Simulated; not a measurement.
Computed with DFT PBE, scalar-relativistic, plane waves, PAW. Settings: cutoff 420 eV, Γ-centred meshes spaced at most about 0.3 Å⁻¹, and about 0.25 Å⁻¹ or finer for metals (2π included), Gaussian smearing. Collinear spin in cells that started with moments and kept them past the coarse steps, no spin elsewhere.

These are static total energies at zero pressure. All come from trial cells, and lower structures may exist.

Problem. Which of these relaxed structures of V₂MoS₆ is the lowest in energy?
A.

```
CELL_PARAMETERS angstrom
5.51364 0.00000 0.00000
-2.75682 4.77495 0.00000
0.00000 0.00000 6.88935
ATOMIC_POSITIONS crystal
V 0.33333 0.66667 0.00000
V 0.66667 0.33333 0.00000
Mo 0.00000 0.00000 0.00000
S 0.65801 0.00000 0.78137
S 0.34199 0.34199 0.78137
S 0.00000 0.65801 0.78137
S 0.34199 0.00000 0.21863
S 0.00000 0.34199 0.21863
S 0.65801 0.65801 0.21863
```

B.

```
CELL_PARAMETERS angstrom
3.18265 0.00000 0.00000
-1.59132 2.75625 0.00000
0.00000 0.00000 25.93539
ATOMIC_POSITIONS crystal
V 0.33333 0.66667 0.73292
V 0.33333 0.66667 0.26708
Mo 0.66667 0.33333 0.00000
S 0.33333 0.66667 0.06026
S 0.66667 0.33333 0.79024
S 0.66667 0.33333 0.32447
S 0.33333 0.66667 0.93974
S 0.66667 0.33333 0.67553
S 0.66667 0.33333 0.20976
```

Solution. B. It has space group P-6m2 (No. 187); the next, A, with space group P-31m (No. 162), lies 99 meV/atom higher. Largest moments: B 0.8 μB, A no spin. Counting S atoms around Mo and V (those within 1.25 times the shortest such distance or 1.15 times the sum of covalent radii, 1.27 where that leaves under three), the lowest and the next both have V 6, Mo 6.

No dispersion correction is applied, so the spacing and binding between layers, chains or molecules are poorly described (P-6m2, P-31m), and this can change margins and order among such cells. No Hubbard U is applied to the 3d shell of V. The magnetic state reached may not be the lowest. Trial moments died out on the coarse mesh in P-31m; another magnetic start might hold. Cells relaxed within their symmetry can be saddle points. Some candidate types were left out of the draw beforehand, so a known form may be missing.

Wall time of the runs with 9 atoms in the input, where recorded: PBE single point, 65 s; PBE cell relaxation (2 runs), 11 to 12 min each. They ran on one thread of Intel Xeon at 2.5 GHz (Skylake/Cascade Lake). Launch command: `dft run input.yaml --threads 1 --pin off --max-ram 2560MiB --backend cpu --events-out ev --progress --plain --runs-dir out`. This isn't a like-for-like benchmark. The hosts were shared with other jobs. The program was a development build.
